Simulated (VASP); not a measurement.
# ZrH (Cccm) in VASP: a series of runs

Runs on ZrH. Level: PBE. Tasks: equation of state.

Program: VASP 6.6.1. These are calculated values, not measurements. Logs are shortened: lines on timing, memory, paths and dates and some standing lists are left out, and cuts for length are marked.

**1. The structure**

It takes space group Cccm (No. 66, orthorhombic). Conventional cell: a = 4.549 Å, b = 4.614 Å, c = 5.001 Å, α = 90.00°, β = 90.00°, γ = 90.00°. Zr (site symmetry 2/m) has 4 H at 2.05 Å as nearest neighbours. H (site symmetry 222) is surrounded by 4 Zr at 2.05 Å.

The cell was built by a generator and needn't be a form met in nature.

**2. Equation of state, PBE, 13.12 Å³/atom**

File INCAR:

```
SYSTEM = ZrH
PREC = Accurate ; ENCUT = 520
EDIFF = 1E-6 ; ISMEAR = 0
SIGMA = 0.1 ; LREAL = .False.
LASPH = .True. ; NELM = 100
ALGO = Normal ; ISIF = 4
LWAVE = .False. ; LCHARG = .False.
GGA = PE ; IBRION = 2
NSW = 30 ; EDIFFG = -0.02
KPAR = 4
```

File KPOINTS:

```
Automatic mesh
0
Gamma
  10 10 8
  0 0 0
```

File POSCAR:

```
ZrH
1.0
    2.2742600000     -2.3068900000      0.0000000000
    2.2742600000      2.3068900000      0.0000000000
    0.0000000000      0.0000000000      5.0010400000
Zr H
2 2
Direct
    0.5000000000      0.0000000000      0.0000000000
    0.0000000000      0.5000000000      0.5000000000
    0.0000000000      0.0000000000      0.2500000000
    0.0000000000      0.0000000000      0.7500000000
```

Potentials or basis: VASP PAW PBE potentials, release 64 (Zr_sv, H).

Run with:

```sh
> cat potpaw_PBE.64/Zr_sv/POTCAR potpaw_PBE.64/H/POTCAR > POTCAR
> mpirun -np 4 vasp_std > vasp.out
```

OUTCAR:

```text
SYSTEM = ZrH
   PREC = Accurate
   ENCUT = 520
   EDIFF = 1E-6
   ISMEAR = 0
   LREAL = .False.
   LASPH = .True.
   NELM = 100
   ISIF = 4
   GGA = PE
   IBRION = 2
   NSW = 30
   EDIFFG = -0.02

 ion  position               nearest neighbor table
   1  0.500  0.000  0.000-   3 2.05   4 2.05   3 2.05   4 2.05   2 3.38   2 3.38   2 3.38   2 3.38
                             2 3.40   2 3.40   2 3.40   2 3.40
   2  0.000  0.500  0.500-   3 2.05   4 2.05   3 2.05   4 2.05   1 3.38   1 3.38   1 3.38   1 3.38
                             1 3.40   1 3.40   1 3.40   1 3.40
   3  0.000  0.000  0.250-   1 2.05   2 2.05   2 2.05   1 2.05
   4  0.000  0.000  0.750-   1 2.05   2 2.05   2 2.05   1 2.05

  LATTYP: Found a base centered orthorhombic cell.
 ALAT       =     4.5485200000
 B/A-ratio  =     1.0143475240
 C/A-ratio  =     1.0994873058

  Lattice vectors:

 A1 = (   2.2742600000,  -2.3068900000,   0.0000000000)
 A2 = (   2.2742600000,   2.3068900000,   0.0000000000)
 A3 = (   0.0000000000,   0.0000000000,   5.0010400000)

Analysis of symmetry for initial positions (statically):
=====================================================================
 Subroutine PRICEL returns:
 Original cell was already a primitive cell.

 Routine SETGRP: Setting up the symmetry group for a
 base centered orthorhombic supercell.

 Subroutine GETGRP returns: Found  8 space group operations
 (whereof  4 operations were pure point group operations)
 out of a pool of  8 trial point group operations.

The static configuration has the point symmetry C_2h.
 The point group associated with its full space group is D_2h.

Analysis of symmetry for dynamics (positions and initial velocities):
=====================================================================
 Subroutine PRICEL returns:
 Original cell was already a primitive cell.

 Routine SETGRP: Setting up the symmetry group for a
 base centered orthorhombic supercell.

 Subroutine GETGRP returns: Found  8 space group operations
 (whereof  4 operations were pure point group operations)
 out of a pool of  8 trial point group operations.

The dynamic configuration has the point symmetry C_2h.
 The point group associated with its full space group is D_2h.

 Subroutine INISYM returns: Found  8 space group operations
 (whereof  4 operations are pure point group operations),
 and found     1 'primitive' translations

----------------------------------------------------------------------------------------

                                     Primitive cell

  volume of cell :      52.4756

  direct lattice vectors                    reciprocal lattice vectors
     2.274260000 -2.306890000  0.000000000     0.219851732 -0.216742021  0.000000000
     2.274260000  2.306890000  0.000000000     0.219851732  0.216742021  0.000000000
     0.000000000  0.000000000  5.001040000     0.000000000  0.000000000  0.199958409

  length of vectors
     3.239444400  3.239444400  5.001040000     0.308726234  0.308726234  0.199958409

  position of ions in fractional coordinates (direct lattice)
     0.500000000  0.000000000  0.000000000
     0.000000000  0.500000000  0.500000000
     0.000000000  0.000000000  0.250000000
     0.000000000  0.000000000  0.750000000

  ion indices of the primitive-cell ions
   primitive index   ion index
                 1           1
                 2           2
                 3           3
                 4           4

----------------------------------------------------------------------------------------

 KPOINTS: Automatic mesh

Automatic generation of k-mesh.
 Grid dimensions read from file:
 generate k-points for:   10   10    8

 Generating k-lattice:

  Cartesian coordinates                     Fractional coordinates (reciprocal lattice)
     0.021985173 -0.021674202  0.000000000     0.100000000 -0.000000000  0.000000000
     0.021985173  0.021674202  0.000000000    -0.000000000  0.100000000  0.000000000
     0.000000000  0.000000000  0.024994801     0.000000000  0.000000000  0.125000000

  Length of vectors
     0.030872623  0.030872623  0.024994801

  Shift w.r.t. Gamma in fractional coordinates (k-lattice)
     0.000000000  0.000000000  0.000000000

 Subroutine IBZKPT returns following result:
 ===========================================

 Found    155 irreducible k-points:

 Following reciprocal coordinates:
            Coordinates               Weight
  0.000000  0.000000  0.000000      1.000000
  0.100000  0.000000  0.000000      4.000000
  0.200000  0.000000  0.000000      4.000000
  0.300000  0.000000  0.000000      4.000000
  0.400000  0.000000  0.000000      4.000000
  0.500000  0.000000  0.000000      2.000000
[... 16 lines left out ...]
  0.300000  0.300000  0.000000      2.000000
  0.400000  0.300000  0.000000      4.000000
 [... further k-points ...]
   k-points           NKPTS =    155   k-points in BZ     NKDIM =    155   number of bands    NBANDS=     17
   number of dos      NEDOS =    301   number of ions     NIONS =      4
   total plane-waves  NPLWV =  23040
   dimension x,y,z NGX =    24 NGY =   24 NGZ =   40
   dimension x,y,z NGXF=    48 NGYF=   48 NGZF=   80
   ions per type =               2   2
   NGX,Y,Z   is equivalent  to a cutoff of  12.32, 12.32, 13.30 a.u.
   NGXF,Y,Z  is equivalent  to a cutoff of  24.63, 24.63, 26.59 a.u.
 SYSTEM =  ZrH
   PREC   = accura    normal or accurate (medium, high low for compatibility)
   ISTART =      0    job   : 0-new  1-cont  2-samecut
   ICHARG =      2    charge: 1-file 2-atom 10-const
   ISPIN  =      1    spin polarized calculation?
   LNONCOLLINEAR =      F non collinear calculations
   LSORBIT =      F    spin-orbit coupling
   LASPH  =      T    aspherical Exc in radial PAW
   ENCUT  =  520.0 eV  38.22 Ry    6.18 a.u.   6.02  6.02  9.30*2*pi/ulx,y,z
   NELM   =    100;   NELMIN=  2; NELMDL= -5     # of ELM steps
   EDIFF  = 0.1E-05   stopping-criterion for ELM
   LREAL  =      F    real-space projection
   EDIFFG = -.2E-01   stopping-criterion for IOM
   NSW    =     30    number of steps for IOM
   IBRION =      2    ionic relax: 0-MD 1-quasi-New 2-CG
   NFREE  =      1    steps in history (QN), initial steepest desc. (CG)
   ISIF   =      4    stress and relaxation
   ISYM   =      2    0-nonsym 1-usesym 2-fastsym
   POTIM  = 0.5000    time-step for ionic-motion
   TEBEG  =    0.0;   TEEND  =   0.0 temperature during run
   PSTRESS=    0.0 pullay stress
   NELECT =      26.0000    total number of electrons
   NUPDOWN=      -1.0000    fix difference up-down
   EMIN   =  10.00;   EMAX   =-10.00  energy-range for DOS
   EFERMI =   0.00;   METHOD = LEGACY
   ISMEAR =     0;   SIGMA  =   0.10  broadening in eV -4-tet -1-fermi 0-gaus
   EFERMI_NEDOS =   21; number of points for ismear=-14 and -15
   IALGO  =     38    algorithm
   IMIX   =      4    mixing-type and parameters
     AMIX     =   0.40;   BMIX     =  1.00
     AMIX_MAG =   1.60;   BMIX_MAG =  1.00
  volume/ion in A,a.u.               =      13.12        88.53
  Fermi-wavevector in a.u.,A,eV,Ry     =   1.295429  2.448005 22.832419  1.678135
  Thomas-Fermi vector in A             =   2.426949
   LORBIT       =      0    0 simple, 1 ext, 2 COOP (PROOUT), +10 PAW based schemes
   GGA     = PE    functional components
   LHFCALC =     F    Hartree Fock is set to
   AEXX    =    0.0000 exact exchange contribution
   IVDW    =     0    specifies the selected vdW correction
   LEPSILON=     F    determine dielectric tensor
   LRPA    =     F    only Hartree local field effects (RPA)
 conjugate gradient relaxation of ions
 non-spin polarized calculation
 Gauss-broadening in eV      SIGMA  =   0.10
  energy-cutoff  :      520.00
  volume of cell :       52.48
 maximum number of plane-waves:      1437
   NGX = 13   NGY = 13   NGZ = 19

--------------------------------------- Ionic step        1  -------------------------------------------

 number of electron      25.9999998 magnetization

 Free energy of the ion-electron system (eV)
  ---------------------------------------------------
  ext. energy  EPLUGINS =         0.00000000
  ---------------------------------------------------
  free energy    TOTEN  =       -25.54037897 eV

  energy without entropy =      -25.53187530  energy(sigma->0) =      -25.53612714

------------------------ aborting loop because EDIFF is reached ----------------------------------------

  FORCE on cell =-STRESS in cart. coord.  units (eV):
  Direction    XX          YY          ZZ          XY          YZ          ZX
  --------------------------------------------------------------------------------------
  -------------------------------------------------------------------------------------
  Total       -0.0783444     -0.1256041      0.1455093     -0.0000000      0.0000000      0.0000000
  in kB       -2.3920000     -3.8349263      4.4426692     -0.0000000      0.0000000      0.0000000
  external PRESSURE =      -0.5947524 kB  Pullay stress =       0.0000000 kB
[... 61 lines left out ...]
  energy  without entropy=      -25.5323961479  energy(sigma->0) =      -25.53659976

--------------------------------------- Ionic step        3  -------------------------------------------

 number of electron      25.9999998 magnetization

 Free energy of the ion-electron system (eV)
  ---------------------------------------------------
  ext. energy  EPLUGINS =         0.00000000
  ---------------------------------------------------
  free energy    TOTEN  =       -25.54116383 eV

  energy without entropy =      -25.53289855  energy(sigma->0) =      -25.53703119

 E-fermi :   8.1384     XC(G=0): -10.9943

 val. band max:        8.1367830781   @ k =  -0.4000   0.1000   0.3750
 cond. band min:       8.1390166818   @ k =   0.4000   0.1000   0.3750
 fundamental gap:      0.0022336037
 Fermi energy:         8.1384062140

 k-point     1 :       0.0000    0.0000    0.0000
  band No.  band energies     occupation
      1     -40.8043      2.00000
      2     -40.7070      2.00000
      3     -19.1551      2.00000
      4     -18.6612      2.00000
      5     -18.6507      2.00000
      6     -18.4915      2.00000
[... 9 lines left out ...]
     16      10.2427      0.00000
     17      11.5926      0.00000
[... 443 lines left out ...]
      1     -40.6947      2.00000
      2     -40.6792      2.00000
      3     -19.1735      2.00000
      4     -18.9472      2.00000
      5     -18.8266      2.00000
      6     -18.7740      2.00000
[... 9 lines left out ...]
     16      10.8382      0.00000
     17      11.2990      0.00000

 [... further k-points ...]

------------------------ aborting loop because EDIFF is reached ----------------------------------------

  FORCE on cell =-STRESS in cart. coord.  units (eV):
  Direction    XX          YY          ZZ          XY          YZ          ZX
  --------------------------------------------------------------------------------------
  -------------------------------------------------------------------------------------
  Total       -0.0248425     -0.0638118     -0.0521870     -0.0000000      0.0000000      0.0000000
  in kB       -0.7584865     -1.9482933     -1.5933659     -0.0000000      0.0000000      0.0000000
  external PRESSURE =      -1.4333819 kB  Pullay stress =       0.0000000 kB
[... 19 lines left out ...]
  FREE ENERGIE OF THE ION-ELECTRON SYSTEM (eV)
  ---------------------------------------------------
  free  energy   TOTEN  =       -25.5411638332 eV

  energy  without entropy=      -25.5328985477  energy(sigma->0) =      -25.53703119

 reached required accuracy - stopping structural energy minimisation
```

Wall time 33 s (4 MPI ranks of Intel Xeon Platinum 8559C (Emerald Rapids), shared host); peak memory 0.24 GiB.

Results:

```
Free energy            : -25.5412 eV
Pressure               : -0.1 GPa
Band gap on the k mesh : none (metal or under the smearing width)
```

**3. Equation of state, PBE, 12.73 Å³/atom (volume scaled by 0.97)**

INCAR is that of step 2.

KPOINTS is that of step 2.

File POSCAR:

```
ZrH
1.0
    2.2512861061     -2.2835864876      0.0000000000
    2.2512861061      2.2835864876      0.0000000000
    0.0000000000      0.0000000000      4.9505209905
Zr H
2 2
Direct
    0.5000000000      0.0000000000      0.0000000000
    0.0000000000      0.5000000000      0.5000000000
    0.0000000000      0.0000000000      0.2500000000
    0.0000000000      0.0000000000      0.7500000000
```

Potentials or basis: VASP PAW PBE potentials, release 64 (Zr_sv, H).

Run with:

```sh
> cat potpaw_PBE.64/Zr_sv/POTCAR potpaw_PBE.64/H/POTCAR > POTCAR
> mpirun -np 4 vasp_std > vasp.out
```

Run time: 32 s. Hardware: 4 MPI ranks of Intel Xeon Platinum 8559C (Emerald Rapids), shared host; peak memory 0.23 GiB.

The run converged. Its results:

- Free energy: -25.5233 eV
- Pressure: 3.5 GPa
- Band gap on the k mesh: none (metal or under the smearing width)

**4. Equation of state, PBE, 13.51 Å³/atom (volume scaled by 1.03)**

INCAR is that of step 3.

KPOINTS is that of step 3.

File POSCAR:

```
ZrH
1.0
    2.2967788903     -2.3297319806      0.0000000000
    2.2967788903      2.3297319806      0.0000000000
    0.0000000000      0.0000000000      5.0505584679
Zr H
2 2
Direct
    0.5000000000      0.0000000000      0.0000000000
    0.0000000000      0.5000000000      0.5000000000
    0.0000000000      0.0000000000      0.2500000000
    0.0000000000      0.0000000000      0.7500000000
```

Run with:

```sh
> cat potpaw_PBE.64/Zr_sv/POTCAR potpaw_PBE.64/H/POTCAR > POTCAR
> mpirun -np 4 vasp_std > vasp.out
```

Wall time 22 s (4 MPI ranks of Intel Xeon Platinum 8559C (Emerald Rapids), shared host); peak memory 0.25 GiB.

The run converged. Its results:

| Property | Result |
| --- | --- |
| Free energy | -25.5251 eV |
| Pressure | -3.3 GPa |
| Band gap on the k mesh | none (metal or under the smearing width) |

**5. Equation of state, PBE, 12.33 Å³/atom (volume scaled by 0.94)**

INCAR is that of step 4.

KPOINTS is that of step 4.

File POSCAR:

```
ZrH
1.0
    2.2278335036     -2.2597973983      0.0000000000
    2.2278335036      2.2597973983      0.0000000000
    0.0000000000      0.0000000000      4.8989493131
Zr H
2 2
Direct
    0.5000000000      0.0000000000      0.0000000000
    0.0000000000      0.5000000000      0.5000000000
    0.0000000000      0.0000000000      0.2500000000
    0.0000000000      0.0000000000      0.7500000000
```

Run with:

```sh
> cat potpaw_PBE.64/Zr_sv/POTCAR potpaw_PBE.64/H/POTCAR > POTCAR
> mpirun -np 4 vasp_std > vasp.out
```

It took 29 s on 4 MPI ranks of Intel Xeon Platinum 8559C (Emerald Rapids), shared host; peak memory 0.23 GiB.

The run converged. Its results:

```
Free energy            : -25.4667 eV
Pressure               : 7.8 GPa
Band gap on the k mesh : none (metal or under the smearing width)
```

**6. Equation of state, PBE, 13.91 Å³/atom (volume scaled by 1.06)**

INCAR is that of step 5.

KPOINTS is that of step 5.

File POSCAR:

```
ZrH
1.0
    2.3188646575     -2.3521346239      0.0000000000
    2.3188646575      2.3521346239      0.0000000000
    0.0000000000      0.0000000000      5.0991245094
Zr H
2 2
Direct
    0.5000000000      0.0000000000      0.0000000000
    0.0000000000      0.5000000000      0.5000000000
    0.0000000000      0.0000000000      0.2500000000
    0.0000000000      0.0000000000      0.7500000000
```

Potentials or basis: VASP PAW PBE potentials, release 64 (Zr_sv, H).

Run with:

```sh
> cat potpaw_PBE.64/Zr_sv/POTCAR potpaw_PBE.64/H/POTCAR > POTCAR
> mpirun -np 4 vasp_std > vasp.out
```

Wall time 21 s (4 MPI ranks of Intel Xeon Platinum 8559C (Emerald Rapids), shared host); peak memory 0.27 GiB.

The run converged. Its results:

```yaml
Free_energy: -25.4800 eV
Pressure: -6.1 GPa
Band_gap_on_the_k_mesh: none (metal or under the smearing width)
```

**7. Equation of state, PBE, 11.94 Å³/atom (volume scaled by 0.91)**

INCAR is that of step 6.

KPOINTS is that of step 6.

File POSCAR:

```
ZrH
1.0
    2.2038764479     -2.2354966182      0.0000000000
    2.2038764479      2.2354966182      0.0000000000
    0.0000000000      0.0000000000      4.8462683559
Zr H
2 2
Direct
    0.5000000000      0.0000000000      0.0000000000
    0.0000000000      0.5000000000      0.5000000000
    0.0000000000      0.0000000000      0.2500000000
    0.0000000000      0.0000000000      0.7500000000
```

Run with:

```sh
> cat potpaw_PBE.64/Zr_sv/POTCAR potpaw_PBE.64/H/POTCAR > POTCAR
> mpirun -np 4 vasp_std > vasp.out
```

Run time: 31 s. Hardware: 4 MPI ranks of Intel Xeon Platinum 8559C (Emerald Rapids), shared host; peak memory 0.23 GiB.

Results (log left out):

```
Free energy            : -25.3656 eV
Pressure               : 12.6 GPa
Band gap on the k mesh : none (metal or under the smearing width)
```

**8. Equation of state, PBE, 14.30 Å³/atom (volume scaled by 1.09)**

INCAR is that of step 7.

KPOINTS is that of step 7.

File POSCAR:

```
ZrH
1.0
    2.3405375460     -2.3741184647      0.0000000000
    2.3405375460      2.3741184647      0.0000000000
    0.0000000000      0.0000000000      5.1467826410
Zr H
2 2
Direct
    0.5000000000      0.0000000000      0.0000000000
    0.0000000000      0.5000000000      0.5000000000
    0.0000000000      0.0000000000      0.2500000000
    0.0000000000      0.0000000000      0.7500000000
```

Run with:

```sh
> cat potpaw_PBE.64/Zr_sv/POTCAR potpaw_PBE.64/H/POTCAR > POTCAR
> mpirun -np 4 vasp_std > vasp.out
```

Run time: 26 s. Hardware: 4 MPI ranks of Intel Xeon Platinum 8559C (Emerald Rapids), shared host; peak memory 0.26 GiB.

Results (log left out):

| Item | Value |
| --- | --- |
| Free energy | -25.4092 eV |
| Pressure | -8.5 GPa |
| Band gap on the k mesh | none (metal or under the smearing width) |
